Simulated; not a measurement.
Theory: DFT PBE, scalar-relativistic, plane waves, PAW. Settings: cutoff 420 eV, Γ-centred meshes spaced at most about 0.3 Å⁻¹ (2π included), Gaussian smearing. No spin polarisation.

These are static total energies at zero pressure.

Two relaxed structures of Zn2Cd3S5:

A.

```
CELL_PARAMETERS angstrom
-2.01626 2.01626 14.48020
2.01626 -2.01626 14.48020
2.01626 2.01626 -14.48020
ATOMIC_POSITIONS crystal
Zn 0.54433 0.04433 0.50000
Zn 0.95567 0.45567 0.50000
Cd 0.14244 0.64244 0.50000
Cd 0.75000 0.25000 0.50000
Cd 0.35756 0.85756 0.50000
S 0.91156 0.91156 0.00000
S 0.50000 0.50000 0.00000
S 0.08844 0.08844 0.00000
S 0.69622 0.69622 0.00000
S 0.30378 0.30378 0.00000
```

B.

```
CELL_PARAMETERS angstrom
-2.01743 2.01743 14.45895
2.01743 -2.01743 14.45895
2.01743 2.01743 -14.45895
ATOMIC_POSITIONS crystal
Zn 0.65190 0.15190 0.50000
Zn 0.84810 0.34810 0.50000
Cd 0.44621 0.94621 0.50000
Cd 0.05379 0.55379 0.50000
Cd 0.25000 0.75000 0.50000
S 0.80401 0.80401 0.00000
S 0.39219 0.39219 0.00000
S 0.00000 0.00000 0.00000
S 0.60781 0.60781 0.00000
S 0.19599 0.19599 0.00000
```

Question: Which arrangement of the elements on these sites is preferred, and by what margin?

Answer: They are level within the accuracy (under 1 meV/atom apart). The two share one framework of sites and differ in which element sits where. A has Zn and Cd ordered on zinc blende sites, space group I-4m2 (No. 119), 23.5 Å³/atom and a gap of 1.27 eV on its mesh; B has Zn and Cd ordered on zinc blende sites, space group I-4m2 (No. 119), 23.5 Å³/atom and a gap of 1.28 eV. Counting S atoms around Cd and Zn (those within 1.25 times the shortest such distance or 1.15 times the sum of covalent radii, 1.27 where that leaves under three), A and B both have Zn 4, Cd 4. Both come from invented guesses. Shaken at random and relaxed again, A came back. Shaken at random and relaxed again, B came back.

Kohn–Sham gaps at this level usually fall short of measured ones.
